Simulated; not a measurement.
# Two states of SrMnO₃

```
Mn O Sr
1.0
     0.00000    3.86410    3.86410
     3.86410    0.00000    3.86410
     3.86410    3.86410    0.00000
Mn O Sr
2 6 2
Direct
  0.00000 0.00000 0.00000
  0.50000 0.50000 0.50000
  0.75000 0.25000 0.25000
  0.25000 0.75000 0.75000
  0.25000 0.75000 0.25000
  0.75000 0.25000 0.75000
  0.25000 0.25000 0.75000
  0.75000 0.75000 0.25000
  0.25000 0.25000 0.25000
  0.75000 0.75000 0.75000
```

The numbers come from plane-wave PAW DFT: PBE, with U_eff = 1.76 eV on Mn d (all-electron-ortho-atomic projectors), 420 eV, 5×5×5 Γ-centred k points, fermi-dirac occupations (width 0.0575 eV). Nothing was relaxed.

State A: Mn1 up, Mn2 up (collinear spin). State B: Mn1 down, Mn2 up (collinear spin).

Q: Compare the two self-consistent states.

A: State B is lower by 14.5 meV an atom at zero smearing; in free energy at this smearing B lies -13.8 meV an atom from A.

```
state  free energy (meV/atom)  largest moment in a small sphere (μB)  net moment (μB/cell)  gap on mesh (eV)  pressure (GPa)  largest force (eV/Å)
    A                    13.8                                   2.57                  6.22             metal            -2.2                  0.00
    B                     0.0                                   2.45                  0.00              0.43            -4.3                  0.00
```

Origin: a known structure type with other elements, at an estimated volume, so it need not be a known compound. Caveats: another magnetic order, which this cell may not hold, can open a gap.

Cost: of two timed runs behind this (inputs of 10 atoms), the shorter took 38 s of wall time and the longer 2.1 min, on 2 threads (processor not recorded). The program was a development build.
